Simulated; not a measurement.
# Two self-consistent states of RuF3, trifluoride type

Aim: solve RuF3, trifluoride type (a known structure type filled with other elements, at an estimated volume) from each of its saved states, at one geometry and mesh, and see which is lowest and how they differ.

Computed, not measured: unnamed code, DFT, r2SCAN, plane waves, PAW.

## Step 1: The cell

The structure is cubic, space group Pm-3m (No. 221). Conventional cell: a = 3.855 Å, b = 3.855 Å, c = 3.855 Å, α = 90.00°, β = 90.00°, γ = 90.00°. Ru (site symmetry m-3m) is surrounded by 6 F at 1.93 Å. F (site symmetry 4/mmm) has 2 Ru at 1.93 Å as nearest neighbours.

Coordinates:

```xyz
4
Lattice="3.8555 0.0000 0.0000 0.0000 3.8555 0.0000 0.0000 0.0000 3.8555" Properties=species:S:1:pos:R:3 pbc="T T T"
Ru    0.0000    0.0000    0.0000
F     1.9277    0.0000    0.0000
F     0.0000    1.9277    0.0000
F     0.0000    0.0000    1.9277
```

The states: A, Ru1 up (collinear spin); B, no atom with a moment over 0.3 μB (no spin polarisation). Each run reads its own saved solution as saved_state.

## Step 2: State A: the run

Contents of input.yaml:

```yaml
crystal:
  lattice:
    - [3.85545642, 0.0, 0.0]
    - [0.0, 3.85545642, 0.0]
    - [0.0, 0.0, 3.85545642]
  atoms:
    - { symbol: Ru, position: [0.0, 0.0, 0.0], spin: 2.0 }
    - { symbol: F, position: [0.5, 0.0, 0.0] }
    - { symbol: F, position: [0.0, 0.5, 0.0] }
    - { symbol: F, position: [0.0, 0.0, 0.5] }
kpoints:
  mp_grid: { grid: [6, 6, 6], shift: [0, 0, 0] }
  band_path:
    path:
      - [0.0, 0.0, 0.0]
      - [0.0, 0.5, 0.0]
      - [0.5, 0.5, 0.0]
      - [0.0, 0.0, 0.0]
      - [0.5, 0.5, 0.5]
      - [0.0, 0.5, 0.0]
      - [0.5, 0.5, 0.5]
      - [0.5, 0.5, 0.0]
    npoints: 8
magnetization:
  spin_polarized: true
scf:
  occupations: { method: fermi_dirac }
  lower_state_search: "off"
  max_iter: 200
hamiltonian:
  pseudopotentials: { kind: paw }
  xc: r2scan
basis:
  ecutwfc: 500
  fft_grid_basis: typed
output:
  forces: true
  stress: true
  eigenvalues: true
  bader: true
  populations: true
  elf: true
  write_potential: true
  volumetric_format: npy
  dos:
    e_range: [-12, 8]
    de: 0.05
    projected: { site_lists: { F: [F], Ru: [Ru] } }
checkpoint:
  read: saved_state
```

The log of the run, shortened:

```text
Warning: RAYON_NUM_THREADS=1 ignored (pool sized by the plan → 1); use --threads N
[...]
Pseudopotentials: kind: paw
Pseudopotential: Ru, paw, valence charge 16, recommended cutoff 500 eV (meta_gga), Ru.paw
Pseudopotential: F, paw, valence charge 7, recommended cutoff 500 eV (meta_gga), F.paw
Functional definition: r2SCAN
[...]
Crystal: 4 atoms, lattice volume = 57.310 Å³
Basis set: ecut = 500 eV, 1419 PW (Γ), exchange–correlation on 120×120×120 points (64 copies of the dense FFT grid, shifted against one another)
Bands: 24, of which v1, the nominal top of the filled ones, is band 19 counted from 1 (18 counted from 0)
Symmetry: 48 space group operations
Space group: Pm-3m (ITA 221), of the structure as read, at distance tolerance 3.9e-5 Å
Magnetic group: BNS 221.92 (UNI 1594), of the structure as read, at distance tolerance 3.9e-5 Å
k-points: 20 of 216
[...]
Starting moments: Σ|m| = 2 μB on 1 of 4 sites; this step starts from the density that it was given
[...]
SCF iter   1: F=-8318.006624 eV  HF=-8317.585673 eV  |F-HF|=4.21e-1  |Δ(HF+E_count)|=         —  Δρ=1.95e-2 (↑1.95e-2 ↓1.33e-2)  dr2=3.76e-2  dr2_τ=4.86e-3  dr2_m=6.49e-3  M=0.977 μB ∫|m|=1.000 μB  β_m=1.00  ethr=1.02e-4  ⟨swp⟩=1.6  Hψ=5869  notcnv=0
[...]
spin-set hold released at iteration 5 (site moments contracting): the magnetisation degrees of freedom join the quasi-Newton model from the next iteration; the mixer history was flushed
[...]
SCF converged after 8 iterations
Magnetization: 0.9943 μB (18.9972 up, 18.0028 down)
Absolute magnetization: 1.0178 μB (∫|ρ↑−ρ↓|, with the PAW one-centre terms)
Spin contamination: 0.0011 ħ² per cell (⟨S²⟩ above its minimum at these occupations)
Per-site moments (μB) at R_I (Å): [(0.6013508424709011, 0.795187886625), (0.06042751891334901, 0.795187886625), (0.06042751891334921, 0.795187886625), (0.06042751891334898, 0.795187886625)]
Free energy (F): -8318.020016 eV
[...]
E sigma→0 (E₀):  -8317.986317 eV
Entropy (-TS):   -0.067397 eV (-16.849 meV/atom)
Fermi energy:    6.196266 eV
[...]
--- Forces (eV/Å), atoms counted from 1 ---
  atom   1  Ru    -0.00000000    -0.00000000    -0.00000000
  atom   2  F      0.00000000    -0.00000000     0.00000000
  atom   3  F      0.00000000     0.00000000     0.00000000
  atom   4  F      0.00000000    -0.00000000     0.00000000
[...]
--- Stress (GPa, compression-positive) ---
       11.893045      -0.000000       0.000000
       -0.000000      11.893045       0.000000
        0.000000       0.000000      11.893045
  P = ⅓ Tr σ = 11.8930 GPa (118.930 kbar)
--- Band table (eV; the first three rows and the last of 40) ---
[... band rows left out ...]
[...]
--- Löwdin populations: 4 sites ---
  site symbol       q [e]    m [muB]
     0     Ru     14.5174     0.7548
     1      F      7.4504     0.0711
     2      F      7.4504     0.0711
     3      F      7.4504     0.0711
  spilling = 0.003548 (of n_electrons = 37.000000)
--- Bader charges: 4 sites ---
  site symbol  charge [e]  shift [e]    m [muB]
     0     Ru      1.9179     0.0040     0.8060
     1      F     -0.6393     0.0013     0.0628
     2      F     -0.6393     0.0013     0.0628
     3      F     -0.6393     0.0013     0.0628
  estimated error of the sums over rays = 1.4e-4 e
```

Wall time 57 s (1 thread of an x86-64 CPU, shared host); peak memory 0.51 GiB.

## Step 3: What state A looks like

States per cell by energy window, from dos.tsv and pdos.tsv (tetrahedra; eV from the Fermi level):

```
from    to  total    up  down   F p  Ru d
-8.0  -7.0   4.99  2.56  2.43  4.19  0.71
-7.0  -6.0   3.07  1.47  1.60  2.65  0.40
-6.0  -5.0   5.63  2.75  2.89  5.54  0.06
-5.0  -4.0   0.23  0.00  0.23  0.23  0.00
-4.0  -3.0   0.00  0.00  0.00  0.00  0.00
-3.0  -2.0   0.35  0.35  0.00  0.03  0.32
-2.0  -1.0   1.92  1.52  0.40  0.34  1.56
-1.0   0.0   2.79  1.13  1.66  0.58  2.16
 0.0   1.0   1.28  0.25  1.03  0.23  0.99
 1.0   2.0   1.10  0.56  0.54  0.13  0.85
 2.0   3.0   0.83  0.41  0.43  0.16  0.60
 3.0   4.0   0.95  0.48  0.47  0.25  0.64
 4.0   5.0   0.85  0.36  0.49  0.24  0.49
```

By element, from the tables in the log (a charge is positive for electrons lost): Löwdin charges also hold the electrons that the projection spills.

```
element  atoms  Bader charge (e)  Bader volume (Å³)  Löwdin charge (e)  Bader moment, size (μB)
     Ru      1             +1.92               11.5              +1.48                     0.81
      F      3             -0.64               13.7              -0.45                     0.06
```

The Löwdin projection spills 0.4 % of the electrons and depends on the orbitals chosen; where it disagrees with Bader's partition, neither is an observable.

The main site moments: Ru1 up.

## Step 4: Run from state B

input.yaml: that of step 2 with these lines changed.

```diff
@@ -6,3 +6,3 @@
   atoms:
-    - { symbol: Ru, position: [0.0, 0.0, 0.0], spin: 2.0 }
+    - { symbol: Ru, position: [0.0, 0.0, 0.0] }
     - { symbol: F, position: [0.5, 0.0, 0.0] }
@@ -12,15 +12,4 @@
   mp_grid: { grid: [6, 6, 6], shift: [0, 0, 0] }
-  band_path:
-    path:
-      - [0.0, 0.0, 0.0]
-      - [0.0, 0.5, 0.0]
-      - [0.5, 0.5, 0.0]
-      - [0.0, 0.0, 0.0]
-      - [0.5, 0.5, 0.5]
-      - [0.0, 0.5, 0.0]
-      - [0.5, 0.5, 0.5]
-      - [0.5, 0.5, 0.0]
-    npoints: 8
 magnetization:
-  spin_polarized: true
+  spin_polarized: false
 scf:
```

The log of the run, shortened:

```text
Warning: RAYON_NUM_THREADS=1 ignored (pool sized by the plan → 1); use --threads N
[...]
[... 4 set-up lines as earlier in the session ...]
[...]
Crystal: 4 atoms, lattice volume = 57.310 Å³
Basis set: ecut = 500 eV, 1419 PW (Γ), exchange–correlation on 120×120×120 points (64 copies of the dense FFT grid, shifted against one another)
Bands: 23, of which v1, the nominal top of the filled ones, is band 19 counted from 1 (18 counted from 0)
[... 2 set-up lines as earlier in the session ...]
k-points: 20 of 216
[...]
Fermi energy:    6.022517 eV
[...]
--- Forces (eV/Å), atoms counted from 1 ---
  atom   1  Ru    -0.00000000    -0.00000000    -0.00000000
  atom   2  F      0.00000000    -0.00000000     0.00000000
  atom   3  F      0.00000000    -0.00000000     0.00000000
  atom   4  F      0.00000000     0.00000000    -0.00000000
[...]
--- Stress (GPa, compression-positive) ---
       11.085299      -0.000000      -0.000000
        0.000000      11.085299       0.000000
        0.000000       0.000000      11.085299
  P = ⅓ Tr σ = 11.0853 GPa (110.853 kbar)
--- Band table (eV; the first three rows and the last of 20) ---
[... band rows left out ...]
[...]
--- Löwdin populations: 4 sites ---
  site symbol       q [e]
     0     Ru     14.5424
     1      F      7.4441
     2      F      7.4441
     3      F      7.4441
  spilling = 0.003387 (of n_electrons = 37.000000)
--- Bader charges: 4 sites ---
  site symbol  charge [e]  shift [e]
     0     Ru      1.9085     0.0041
     1      F     -0.6362     0.0014
     2      F     -0.6362     0.0014
     3      F     -0.6362     0.0014
  estimated error of the sums over rays = 1.3e-4 e
```

It took 37 s on 1 thread of an x86-64 CPU, shared host; peak memory 0.49 GiB.

## Step 5: State B: levels and charges

Counts of states in windows (eV from the Fermi level; tetrahedra), total and projected:

```
from    to  total   F p  Ru d
-8.0  -7.0   4.89  4.12  0.69
-7.0  -6.0   3.26  2.74  0.50
-6.0  -5.0   5.58  5.47  0.08
-5.0  -4.0   0.75  0.75  0.00
-4.0  -3.0   0.00  0.00  0.00
-3.0  -2.0   0.00  0.00  0.00
-2.0  -1.0   1.40  0.15  1.24
-1.0   0.0   3.68  0.78  2.85
 0.0   1.0   1.10  0.24  0.81
 1.0   2.0   1.07  0.11  0.84
 2.0   3.0   0.85  0.15  0.62
 3.0   4.0   0.94  0.23  0.64
 4.0   5.0   0.97  0.28  0.59
```

Gathered by element (positive charge: electrons given up): Löwdin charges also hold the electrons that the projection spills.

```
element  atoms  Bader charge (e)  Bader volume (Å³)  Löwdin charge (e)
     Ru      1             +1.91               11.5              +1.46
      F      3             -0.64               13.7              -0.44
```

Löwdin charges rest on a small set of atomic orbitals that misses 0.3 % of the electrons, so they need not add up to the cell's charge and can differ from Bader's even in sign.

## Step 6: Results

```
state  free energy (meV/atom)  largest site moment (μB)  size of the net moment (μB/cell)    gap (eV)  pressure (GPa)  largest force (eV/Å)  SCF cycles
    A                     0.0                      0.60                              0.99  half-metal            11.9                  0.00           8
    B                    10.7                         –                                 –       metal            11.1                  0.00           6
```

**Reading.** State A wins by 10.7 meV per atom over B. They differ in kind: A is a half-metal, B is a metal. At the same volume their pressures differ by 0.8 GPa, the state with the larger moments having the higher pressure, so it wants the larger volume. Not all runs allow spin: where it is off, the gap in energy is mostly the cost of forbidding moments, not two ends of one search.

Caveats: an odd count of electrons without spin polarisation forces a partly filled band.
